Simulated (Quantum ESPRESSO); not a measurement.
A calculation with Quantum ESPRESSO 7.5 of AlRu (native input, structure typed inline):

Contents of pw.in:

```
&CONTROL
  calculation = 'scf'
  prefix = 'pwscf'
  outdir = './tmp'
  pseudo_dir = './pseudo'
  tprnfor = .true.
  tstress = .true.
  disk_io = 'nowf'
/
&SYSTEM
  ibrav = 0
  nat = 2
  ntyp = 2
  ecutwfc = 60
  ecutrho = 440
  nbnd = 16
  occupations = 'smearing'
  smearing = 'fd'
  degauss = 0.00367493
/
&ELECTRONS
  conv_thr = 4d-10
  electron_maxstep = 120
  mixing_beta = 0.5
/
ATOMIC_SPECIES
Al    26.9815 Al.pbe-n-kjpaw_psl.1.0.0.UPF
Ru   101.0700 Ru_ONCV_PBE-1.0.oncvpsp.upf
CELL_PARAMETERS angstrom
   2.8507109300    0.0000000000    0.0000000000
   0.0000000000    2.8507109300    0.0000000000
   0.0000000000    0.0000000000    3.8660285800
ATOMIC_POSITIONS crystal
Al     0.5000000000    0.5000000000    0.5000000000
Ru     0.0000000000    0.0000000000    0.0000000000
K_POINTS automatic
9 9 7 0 0 0
```

Potentials or basis: SSSP 1.3 efficiency PBE.

The run is started by

```sh
$ OMP_NUM_THREADS=1 pw.x -in pw.in > pw.out
```

The cell was built by a generator and needn't be a form met in nature.

Task: Write the same calculation in another form: ASE script, structure typed inline.

Result: As run:

Contents of run.py:

```python
import numpy as np
from ase.calculators.espresso import Espresso, EspressoProfile
from ase import Atoms

atoms = Atoms(['Al', 'Ru'],
              cell=[[2.85071093, 0.0, 0.0], [0.0, 2.85071093, 0.0], [0.0, 0.0, 3.86602858]],
              scaled_positions=[[0.5, 0.5, 0.5], [0.0, 0.0, 0.0]],
              pbc=True)

input_data = {
    'control': {'calculation': 'scf', 'prefix': 'pwscf', 'outdir': './tmp', 'tprnfor': True, 'tstress': True, 'disk_io': 'nowf'},
    'system': {'ecutwfc': 60.0, 'ecutrho': 440.0, 'nbnd': 16, 'occupations': 'smearing', 'smearing': 'fd', 'degauss': 0.00367493},
    'electrons': {'conv_thr': 4e-10, 'electron_maxstep': 120, 'mixing_beta': 0.5},
}
pseudopotentials = {'Ru': 'Ru_ONCV_PBE-1.0.oncvpsp.upf', 'Al': 'Al.pbe-n-kjpaw_psl.1.0.0.UPF'}
profile = EspressoProfile(command='pw.x', pseudo_dir='pseudo')
dft = Espresso(profile=profile, input_data=input_data, pseudopotentials=pseudopotentials, kpts=(9, 9, 7), koffset=(0, 0, 0))
atoms.calc = dft

print(f'energy {atoms.get_potential_energy():.8f} eV')
print('forces (eV/A)')
print(np.round(atoms.get_forces(), 6))
print('stress (eV/A^3, Voigt)')
print(np.round(atoms.get_stress(), 8))
print(f'Fermi level {dft.get_fermi_level():.4f} eV')
```

Potentials or basis: SSSP 1.3 efficiency PBE.

Run with:

```sh
$ OMP_NUM_THREADS=1 python run.py
```

Both were run:

|  | native input, structure typed inline | ASE script, structure typed inline |
| --- | --- | --- |
| Pressure | -17.2 GPa | -17.2 GPa |
| Band gap on the k mesh | none (metal or under the smearing width) | none (metal or under the smearing width) |

Keys that steer only the numerical path or the files written may differ.

Caveat: so large a pressure means that the cell lies far from this level's equilibrium, or that cutoff or potentials fall short.

Of two timed runs behind this (PBE single point; inputs of 2 atoms), the shorter took 23 s of wall time and the longer 24 s, on one thread of Intel Xeon Platinum 8375C (Ice Lake). The hosts were shared with other jobs, which can slow a run.
